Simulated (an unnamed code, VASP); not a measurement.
# Si63C64 (V_Si) in two plane-wave programs

Wanted: the spread between two codes on one cell, functional and k mesh. The cell is taken from a series of runs on this material, whose earlier steps may have relaxed, scaled, displaced or heated it; both programs get it as it stands.

Calculated with the unnamed code; plane waves, with VASP 6.6.1 beside it; PBEsol.

## 1. The starting structure

The cell holds 127 atoms: 63 Si and 64 C. Its edges and angles: a = 12.323 Å, b = 12.323 Å, c = 12.323 Å, α = 60.0°, β = 60.0°, γ = 60.0°. It derives from SiC (SiC (F-43m)). Nearest the centre at fractional (0.500, 0.500, 0.500): C102 at 2.05 Å, C105 at 2.05 Å, C90 at 2.05 Å, C106 at 2.06 Å, Si54 at 3.06 Å, Si40 at 3.06 Å, Si39 at 3.06 Å, Si57 at 3.06 Å. The cell carries charge −1.

## 2. The unnamed code: single point, PBEsol

The unnamed code runs on its PAW soft_1 files.

A single point takes one fixed geometry, so differences don't come from the geometry; what else differs is listed under the comparison.

input.yaml reads:

```yaml
crystal:
  checkpoint: "../qm1_M3.relax.run"
  host: checkpoint
total_charge: -1
basis:
  ecutwfc: 420
  xc_grid: 2
hamiltonian:
  xc: pbesol
  pseudopotentials: { kind: paw, paw: { folder: soft_1 }, xc_functional: pbe }
kpoints:
  mp_grid: { grid: [2, 2, 2], shift: [0.5, 0.5, 0.5] }
magnetization:
  spin_polarized: true
  initial_magnetization: 3
  spin_locking: { lock_magnetization: hard }
scf:
  occupations: { method: fixed }
  max_iter: 60
output:
  forces: true
  charged_corrections:
    epsilon: 7.06
    static_epsilon: 10.44
    defect_position: [0.5, 0.5, 0.5]
  eigenvalues: true
  eigenstates: { localisation: true }
  efg: {}
checkpoint:
  read: "../qm1_M3.relax.run"
  write: "../qm1_M3.a0.run"
  compress: false
  write_wavefunctions: false
  write_every: 100000
```

Run with:

```console
> dft run input.yaml --threads 32 --pin off --max-ram 84787MiB --backend cuda --events-out ev --progress --plain --runs-dir out --max-vram 78GiB
```

Numbers of over 12 decimals in the logs are rounded to 6 here.

Log:

```text
crystal.checkpoint: the structure is that of <dir>, a `relax` run, at its step 4: its result, under pbesol at a charge of -1 e; 127 atoms read, 0 with a starting moment; crystal.structure_sha256 for this input is
Engine: dft, aarch64-unknown-linux-gnu
Pseudopotentials: kind: paw
Pseudopotential: Si, paw, valence charge 4, recommended cutoff 420 eV (normal), soft_1/Si.paw
Pseudopotential: C, paw, valence charge 4, recommended cutoff 420 eV (normal), soft_1/C.paw
Functional definition: PBEsol
  exchange = pbesol_x
  correlation = pbesol_c
device memory: the entry about to start is reckoned to put 32.7 GiB on a device that reports 165.0 GiB free (of which the cap on the GPU budget leaves the run 78.0 GiB)
GPU FFT provider: cuFFT
GPU libraries: cuBLAS 13.8.1, cuFFT 12.4.0, cuSOLVER 12.3.2
GPU matrix products: emulated (plane waves: as basis.precision tells), large ones in fixed point in workspaces of 1.00 GiB
Crystal: 127 atoms, lattice volume = 1323.293 Å³
Basis set: ecut = 420 eV, 25893 PW (Γ), exchange–correlation on 180×180×180 points (8 copies of the dense FFT grid, shifted against one another)
Bands: 383, of which v1, the nominal top of the filled ones, is band 255 counted from 1 (254 counted from 0)
Symmetry: 1 space group operations
Space group: P1 (ITA 1), of the structure as read, at distance tolerance 1.1e-4 Å
Magnetic group: BNS 1.1 (UNI 1), of the structure as read, at distance tolerance 1.1e-4 Å
k-points: 4 of 8 (time reversal used)
Non-local potential: Si, projectors of the file, l = 0: 2, l = 1: 2, l = 2: 1
Non-local potential: C, projectors of the file, l = 0: 2, l = 1: 2, l = 2: 1
PAW form: soft (Blöchl's): semilocal exchange-correlation on the pseudo side does not see the compensation charge
PAW frozen core: Si, regenerated for the run's functional, and the local potential with it (the file was generated under x = pbe(κ = 0.804, μ = 0.219515), c = pbe(β = 0.066725))
PAW frozen core: C, regenerated for the run's functional, and the local potential with it (the file was generated under x = pbe(κ = 0.804, μ = 0.219515), c = pbe(β = 0.066725))
PAW one-centre angular grid: Si, 110 points (default); XC on 64 Gauss nodes
PAW one-centre angular grid: C, 110 points (default); XC on 64 Gauss nodes
Initial density: read from a saved state, or passed on in memory by an earlier SCF of this step, an earlier step, the calling program or the single point that the run made first
Stability of the state it starts from, as read at its close in the collinear treatment: not read negative (Ritz values of 1 − χ₀K, real part plus size of imaginary part, from 1.1 to 1.6, by its mixing steps under no symmetry); read among states of the locked total moment alone; its run was given moments
Starting moments: Σ|m| = 3 μB on 127 of 127 sites; this step starts from the density that it was given
Initial wavefunctions: pseudopotential atomic-orbital guess — the wavefunctions supplied were not used: k-point sampling differs
GPU buffer pool allocated for 729000 grid points (all kernels)
GPU transforms: local potential and band sums: pruned to the plane-wave sphere, on 81×81×81
Functional: x = pbesol(κ = 0.804, μ = 0.123457), c = pbesol(β = 0.046)
iter 1 solved again at ethr=1.29e-5 eV; its pass at ethr=3.10e-3 eV (dr2=6.54e-2 eV) is discarded
SCF iter   1: F=—  HF=-54957.971390 eV  |Δ(HF+E_count)|=         —  Δρ=1.22e-3 (↑1.16e-3 ↓1.22e-3)  dr2=7.26e-2  dr2_m=9.25e-4  M=3.000 μB ∫|m|=3.176 μB  Hψ=16650
preconditioner: auto → Resta (q_TF=auto, 2.327 Å⁻¹)  ε∞=4.7  [insulator: Δε(μ)=0.970 eV  Ē_g=11.914 eV  n_scr=282 (ndim 8)  ℏωp=23.0 eV  f_vac=0.000  ε∞_Penn≈4.7]
spin=Collinear: Resta preconditioning applied to the charge; magnetization (m = ρ↑ − ρ↓) channel mixes plain (no charge-response kernel on spin).
SCF iter   2: F=—  HF=-54957.956904 eV  |Δ(HF+E_count)|=   1.45e-2  Δρ=7.77e-4 (↑7.22e-4 ↓7.77e-4)  dr2=2.55e-2  dr2_m=5.09e-4  M=3.000 μB ∫|m|=3.175 μB  Hψ=4100
SCF iter   3: F=—  HF=-54957.949883 eV  |Δ(HF+E_count)|=   7.02e-3  Δρ=2.15e-4 (↑1.92e-4 ↓2.15e-4)  dr2=1.38e-3  dr2_m=6.36e-5  M=3.000 μB ∫|m|=3.173 μB  Hψ=3723
SCF iter   4: F=—  HF=-54957.952602 eV  |Δ(HF+E_count)|=   2.72e-3  Δρ=3.29e-5 (↑3.29e-5 ↓2.98e-5)  dr2=5.20e-5  dr2_m=8.00e-7  M=3.000 μB ∫|m|=3.172 μB  Hψ=4136
SCF iter   5: F=—  HF=-54957.952715 eV  |Δ(HF+E_count)|=   1.14e-4  Δρ=1.28e-5 (↑1.15e-5 ↓1.28e-5)  dr2=6.33e-6  dr2_m=1.95e-7  M=3.000 μB ∫|m|=3.171 μB  Hψ=3918
SCF iter   6: F=—  HF=-54957.952717 eV  |Δ(HF+E_count)|=   1.44e-6  Δρ=3.39e-6 (↑3.27e-6 ↓3.39e-6)  dr2=3.90e-7  dr2_m=1.38e-8  M=3.000 μB ∫|m|=3.171 μB  Hψ=3813
SCF iter   7: F=-54957.952717 eV  HF=-54957.952717 eV  |Δ(HF+E_count)|=   1.97e-7  Δρ=8.99e-7 (↑8.99e-7 ↓7.31e-7)  dr2=4.56e-8  dr2_m=2.91e-10  M=3.000 μB ∫|m|=3.171 μB  Hψ=25232
SCF 1 converged in 7 iterations: F = -54957.952717 eV  dr2 = 4.56e-8
  greatest PAW one-centre occupation: 0.674 electrons in one spin orbital (limit 2), on the C atom at site 77 (counted from 0), in its partial waves of l = 0
SCF converged after 7 iterations
Stability checked in part: among states of this total moment the steps that led to this state did not find it unstable. No probe was made; neither looks for a lower state of another moment (fixed_total_moment; see scf.lower_state_search)
Magnetization: 3.0000 μB (256.0000 up, 253.0000 down)
Absolute magnetization: 3.1775 μB (∫|ρ↑−ρ↓|, with the PAW one-centre terms)
Spin contamination: 0.0136 ħ² per cell (⟨S²⟩ above its minimum at these occupations)
Per-site moments (μB) at R_I (Å): [(8.970957318388734e-6, 0.777946), (4.59463643177659e-5, 0.778742), (1.711726303505108e-5, 0.778010), (-0.000162742, 0.777574), (0.00372245, 0.774609), (-0.000145421, 0.777605), (1.7770255443907164e-5, 0.777729), (4.249856266336464e-5, 0.778039), (1.7209039471495934e-5, 0.777
Free energy (F): -54957.952717 eV
Harris-Foulkes:  -54957.952717 eV  (|F-HF|=2.87e-8)
Internal energy: -54957.952717 eV  (E = F + TS)
E sigma→0 (E₀):  -54957.952717 eV
Fermi energy:    9.838727 (↑ 9.838727, ↓ 9.231760) eV
--- Per-component energies (eV) ---
  E_band       = 1712.619654
  E_kinetic    = 8471.035081
  E_local      = -6296.186518  (includes V_loc(G=0)·N_el)
  E_nonlocal   = 2890.063108
  E_hartree    = 2077.137466
  E_xc         = -6655.694799
  E_vxc        = -6901.560540  (∫ρ·V_xc dr)
  E_paw        = -37512.332054  (= ΣΔE_a)
  E_vpaw       = -605.011343  (= ΣTr[D̂ρ^β])
  E_aug_tail   = 0.003080  (compensation charges beyond the density's cutoff)
  E_ewald      = -17935.316837
  E_core_change = 3.338755  (= ΣΔE_core)
  E_smearing   = -0.000000  (= −TS)
  E_closure    = 0.000000  (closes the sum)
  E_deformation_potential = -17.884343  (in the stress; not in F)
  Σ components = -54957.952717   (vs F -54957.952717, Δ=0.00e0)
--- Forces (eV/Å), atoms counted from 1 ---
  atom   1  Si     0.01648092     0.01964901     0.02022062
  atom   2  C     -0.01819314    -0.01678838    -0.01976527
  atom   3  Si     0.01958439     0.01913316     0.01881963
  atom   4  C     -0.01074202    -0.00663510    -0.02051439
  atom   5  Si     0.01708887     0.02211176    -0.02771937
  atom   6  C     -0.03078015    -0.02874757    -0.01634972
  [... 121 more lines of this table ...]
  max |Σ_I F_I| component: 2.77e-5 eV/Å
--- PAW observables at the nuclei: V_zz in 10²¹ V/m², potentials from the cell's mean, atoms counted from 1 ---
  atom   1  Si V_zz =    +0.059116   η = 0.0682   by run symmetry: allowed
            electrostatic potential = -1361.765447 V   contact ρ = 12823.314784 e/Å³   contact ρ_s (e/Å³): all electrons -0.000253, valence -0.000237
  atom   2  C  V_zz =    +0.014381   η = 0.0214   by run symmetry: allowed
            electrostatic potential = -418.103932 V   contact ρ = 860.658677 e/Å³   contact ρ_s (e/Å³): all electrons -0.000032, valence +0.000026
  atom   3  Si V_zz =    +0.084120   η = 0.7996   by run symmetry: allowed
            electrostatic potential = -1361.779596 V   contact ρ = 12823.318079 e/Å³   contact ρ_s (e/Å³): all electrons -0.000724, valence -0.000696
  [... 248 more lines of this table ...]
--- Charged-cell corrections in eV (Makov–Payne, q = -1.000 e, ε = 7.060 of the electrons, 10.440 with the ions) ---
  F (periodic)     = -54957.952717  (uncorrected; the corrections below are reported, never added to it)
  E_corr1          = +0.268290  (monopole, q²α_M/2εL)
  F Makov-Payne    = n/a  (the rows are of the electrons' constant alone; dft place-levels tells what screens the charge)
  no potential alignment in this run, which stands beside a crystal: run the host's input off dft write-host-input, and read the two finished runs by dft place-levels (neither reads a slab, a wire or a sheet, whose cell leaves a vacuum)
--- Band table (eV; the first three rows and the last of 8) ---
  k-point 0 ↑: bands = ["-6.1023", "-5.4993", "-5.1196", "-5.1194", "-5.0911", "-4.9143", "-4.9141", "-4.8472", "-4.7264", "-4.7262", "-4.6076", "-4.3412", "-4.1335", "-4.1333", "-3.9986", "-3.7892", 
  k-point 1 ↑: bands = ["-5.9057", "-5.6982", "-5.4977", "-5.3141", "-5.2530", "-4.8934", "-4.7211", "-4.6884", "-4.4997", "-4.3419", "-4.2920", "-4.1629", "-4.1166", "-3.9500", "-3.9160", "-3.7721", 
  k-point 2 ↑: bands = ["-5.9057", "-5.6982", "-5.4977", "-5.3141", "-5.2529", "-4.8935", "-4.7211", "-4.6885", "-4.4997", "-4.3419", "-4.2920", "-4.1629", "-4.1166", "-3.9500", "-3.9160", "-3.7721", 
  k-point 3 ↓: bands = ["-5.8923", "-5.6823", "-5.4835", "-5.2977", "-5.2260", "-4.8701", "-4.7030", "-4.6747", "-4.4728", "-4.3237", "-4.2670", "-4.1469", "-4.0917", "-3.9271", "-3.9026", "-3.7454",
```

Elapsed: 7.8 s, on 1 × NVIDIA GB200 (shared by up to 2 runs) with 32 threads of Arm Neoverse V2, shared host; peak memory 2.4 GiB.

## 3. VASP: single point, PBEsol

The same cell, functional and mesh now go to VASP, with its own data sets.

Lines of VASP's logs that name or quote its potential files are left out.

INCAR reads:

```
SYSTEM = Si63C64
PREC = Accurate
ENCUT = 520
EDIFF = 1E-06
NELM = 200
ISMEAR = 0
SIGMA = 0.01
LREAL = Auto
ALGO = Normal
GGA = PS
NELECT = 509
NBANDS = 352
ISPIN = 2
MAGMOM = 0 0 0 0 0 -0 -0 0 0 -0 0 -0 0 0 -0 -0 0 -0 -0 0 -0 0 -0 0 -0 -0 0 0 0 0 0 0 0 -0 0 -0 -0 -0 0 0 0 0 0 -0 0 0 -0 0 0 -0 -0 0 0 0 0 -0 0 0 -0 -0 0 -0 0 0 -0 -0 0 -0 0 -0 0 -0 -0 0.03 0.03 0 0 0.03 0 -0 0 -0 0 0 0 0 0 -0 0 0.32 0 0 0 0 0 -0 -0 0.03 0.03 -0 0 0.32 0 0.03 0.32 0.32 0.03 0.03 0 0.03 0 0 0 0.03 0 0 0 0 0 0.03 0 0.03 0 0 0 0 0
LORBIT = 11
LWAVE = .FALSE.
LCHARG = .FALSE.
ISIF = 2
ISYM = 0
NUPDOWN = 3
LASPH = .TRUE.
GGA_COMPAT = .FALSE.
KPAR = 4
```

POSCAR reads:

```
Si63C64
1.0
    0.0000000000      8.7138220132      8.7138220132
    8.7138220132      0.0000000000      8.7138220132
    8.7138220132      8.7138220132      0.0000000000
Si C
63 64
Direct
    0.9998400000      0.0002900000      0.9999400000
    0.9998300000      0.0002500000      0.2501300000
[... 21 atom lines left out ...]
    0.2502800000      0.2507200000      0.7495700000
[... 2 atom lines left out ...]
    0.2510800000      0.5001800000      0.4998500000
    0.2514300000      0.5000100000      0.7489600000
[... 1 atom line left out ...]
    0.2503000000      0.7498900000      0.2503800000
    0.2514000000      0.7493000000      0.4996900000
    0.2501900000      0.7498900000      0.7495800000
[... 6 atom lines left out ...]
    0.4997300000      0.2515500000      0.4998400000
    0.4996200000      0.2518200000      0.7489400000
[... 1 atom line left out ...]
    0.4997600000      0.5001700000      0.2512000000
    0.4995100000      0.4998900000      0.7492100000
[... 1 atom line left out ...]
    0.4996100000      0.7493000000      0.2515000000
    0.4994800000      0.7495600000      0.4995800000
[... 6 atom lines left out ...]
    0.7494700000      0.2507000000      0.2503900000
    0.7488600000      0.2518400000      0.4997000000
    0.7494700000      0.2506000000      0.7495800000
[... 1 atom line left out ...]
    0.7488900000      0.5000300000      0.2514800000
    0.7491100000      0.4999100000      0.4995900000
[... 2 atom lines left out ...]
    0.7494900000      0.7498900000      0.2502800000
[... 12 atom lines left out ...]
    0.0617600000      0.5625900000      0.5622500000
    0.0618400000      0.5626000000      0.8134200000
[... 10 atom lines left out ...]
    0.3123200000      0.3127500000      0.5623200000
    0.3123400000      0.3127300000      0.8130500000
[... 1 atom line left out ...]
    0.3123200000      0.5626500000      0.3124100000
    0.2960700000      0.5683200000      0.5679800000
    0.3122100000      0.5626000000      0.8130800000
[... 1 atom line left out ...]
    0.3123300000      0.8133800000      0.3124100000
    0.3121900000      0.8134300000      0.5622800000
[... 3 atom lines left out ...]
    0.5621700000      0.0622300000      0.5622500000
    0.5622000000      0.0622500000      0.8134200000
[... 1 atom line left out ...]
    0.5622500000      0.3127400000      0.3124000000
    0.5678800000      0.2965700000      0.5679500000
    0.5621900000      0.3126300000      0.8130800000
    0.5621700000      0.5625900000      0.0618400000
    0.5679100000      0.5683300000      0.2961400000
    0.5680600000      0.5685200000      0.5681600000
    0.5621700000      0.5625700000      0.8133000000
    0.5621800000      0.8137700000      0.0619100000
    0.5622000000      0.8134300000      0.3122800000
    0.5621500000      0.8136700000      0.5622300000
[... 3 atom lines left out ...]
    0.8133200000      0.0622700000      0.5622800000
[... 2 atom lines left out ...]
    0.8129700000      0.3127500000      0.3124000000
    0.8129700000      0.3126300000      0.5622900000
[... 1 atom line left out ...]
    0.8133300000      0.5626300000      0.0618900000
    0.8130000000      0.5626100000      0.3122900000
    0.8132300000      0.5625700000      0.5622400000
[... 4 atom lines left out ...]
    0.8124000000      0.8128000000      0.8124900000
```

KPOINTS reads:

```
Points of the shifted mesh
8
Reciprocal
 0.2500000000  0.2500000000  0.2500000000 1
 0.2500000000  0.2500000000  0.7500000000 1
 0.2500000000  0.7500000000  0.2500000000 1
 0.2500000000  0.7500000000  0.7500000000 1
 0.7500000000  0.2500000000  0.2500000000 1
 0.7500000000  0.2500000000  0.7500000000 1
 0.7500000000  0.7500000000  0.2500000000 1
 0.7500000000  0.7500000000  0.7500000000 1
```

PAW data sets: Si and C (PBE family, release 64).

Run with:

```console
> mpirun -np 16 vasp_std
```

Log:

```text
[banner, memory and clock lines left out]
running   16 mpi-ranks, on    1 nodes
[...]
|                                                                             |
|           W    W    AA    RRRRR   N    N  II  N    N   GGGG   !!!           |
|           W    W   A  A   R    R  NN   N  II  NN   N  G    G  !!!           |
|           W    W  A    A  R    R  N N  N  II  N N  N  G       !!!           |
|           W WW W  AAAAAA  RRRRR   N  N N  II  N  N N  G  GGG   !            |
|           WW  WW  A    A  R   R   N   NN  II  N   NN  G    G                |
|           W    W  A    A  R    R  N    N  II  N    N   GGGG   !!!           |
|                                                                             |
|     For optimal performance we recommend to set                             |
|       NCORE = 2 up to number-of-cores-per-socket                            |
|     NCORE specifies how many cores store one orbital (NPAR=cpu/NCORE).      |
|     This setting can greatly improve the performance of VASP for DFT.       |
[...]
DAV:   5    -0.110935280725E+04   -0.12469E+00   -0.12453E+00 13832   0.163E+00BRMIX: very serious problems
 the old and the new charge density differ
 old charge density:   508.00000 new  509.00001
BRMIX: very serious problems
 the old and the new charge density differ
 old charge density:   508.00000 new  509.00001
BRMIX: very serious problems
 the old and the new charge density differ
 old charge density:   508.00000 new  509.00001
BRMIX: very serious problems
 the old and the new charge density differ
 old charge density:   508.00000 new  509.00001
    0.697E+01
DAV:   6    -0.100102046770E+04    0.10833E+03   -0.33689E+02 13056   0.215E+01    0.317E+01
DAV:   7    -0.997119029307E+03    0.39014E+01   -0.31906E+01 14016   0.698E+00    0.132E+01
DAV:   8    -0.996352570784E+03    0.76646E+00   -0.23587E+00 13024   0.220E+00    0.427E+00
DAV:   9    -0.996268706373E+03    0.83864E-01   -0.28293E-01 13120   0.990E-01    0.128E+00
[...]
DAV:  16    -0.996275903717E+03   -0.16856E-05   -0.10687E-06  7440   0.197E-03    0.272E-03
DAV:  17    -0.996275904795E+03   -0.10779E-05   -0.66487E-07  7120   0.122E-03    0.129E-03
DAV:  18    -0.996275904806E+03   -0.11038E-07   -0.81628E-08  7056   0.555E-04
   1 F= -.99627590E+03 E0= -.99627590E+03  d E =-.195496E-27  mag=     3.0000
```

From OUTCAR (step 3):

```text
 magnetization (x)
# of ion       s       p       d       tot
------------------------------------------
    1       -0.000  -0.000   0.000  -0.000
    2       -0.000   0.000   0.000   0.000
    3        0.001   0.005   0.000   0.006
    4       -0.000   0.000   0.000   0.000
    5       -0.000   0.000   0.000   0.000
    6       -0.000  -0.000   0.000  -0.000
[...]
125        0.000   0.000   0.000   0.001
  126        0.000   0.003   0.000   0.003
  127        0.000   0.003   0.000   0.003
--------------------------------------------------
tot          0.111   1.392   0.000   1.503
```

The cell is charged against a uniform background.

The run ends at a pressure of 2.00 GPa, with forces up to 0.23 eV/Å.

## 4. Side by side

Known differences besides the potentials themselves: VASP starts from the moments at which the unnamed code ended; fixed occupations in the unnamed code, narrow Gaussian smearing in VASP; the cutoff is 420 eV in the unnamed code and 520 eV in VASP (PREC = Accurate, projectors in real space); the unnamed code makes its cores anew for this functional, VASP keeps those of its PBE data sets; site moments are counted in spheres of each program's own size. Total energies have different zeros and are not compared.

Compared:

```
                             quantity  unnamed  VASP  difference
total moment, fixed by the input (μB)    3.00  3.00        0.00
                  moment on C102 (μB)    0.32  0.30       +0.02
                  moment on C105 (μB)    0.32  0.30       +0.02
                   moment on C90 (μB)    0.32  0.30       +0.02
                  moment on C106 (μB)    0.32  0.30       +0.02
```

Forces on 7 of the 127 atoms, those with the largest forces and the largest differences (eV/Å; atoms numbered as in POSCAR):

```
atom         unnamed x, y, z            VASP x, y, z
Si31    0.062, -0.025, 0.001    0.063, -0.027, 0.005
Si40    0.004, 0.057, -0.024    0.007, 0.062, -0.027
Si45    0.000, -0.029, 0.058    0.003, -0.029, 0.063
 C90    -0.114, 0.060, 0.060    -0.137, 0.079, 0.074
C102    0.061, -0.113, 0.055    0.070, -0.123, 0.067
C105    0.062, 0.063, -0.113    0.073, 0.081, -0.139
C106  -0.115, -0.112, -0.114  -0.135, -0.127, -0.132
```

The forces differ by 4.0 meV/Å r.m.s., which is 13.9 % of the r.m.s. force of 0.029 eV/Å (both taken over all components). The cell carries a charge of -1 e against a uniform background, so its pressure also hangs on how the neutralising background is counted, and in a defect's cell a gap may be the spacing between its levels.

## 5. What came out

```
difference in moment on C106 (single point, PBEsol) : 0.019 μB
```

The difference in moment on C106 is 0.019 μB (single point, PBEsol). Such differences can come from data sets, numerical settings and the points named under the comparisons, not from the functional's error against experiment.

[Lines on the potential files, build, host, timing and source positions are cut from VASP's logs without a mark.]

[Logs are printed without paths, hosts, clocks, repeated set-up lines and the standing remarks that a program may print on its own settings, such as how far it seeks lower states.]

[Hosts, paths, dates, database ids (printed as entryN), source tags and the programs' standing remarks are cut or masked in the printed files.]

[VASP runs that did not converge can be left out without a line of their own.]
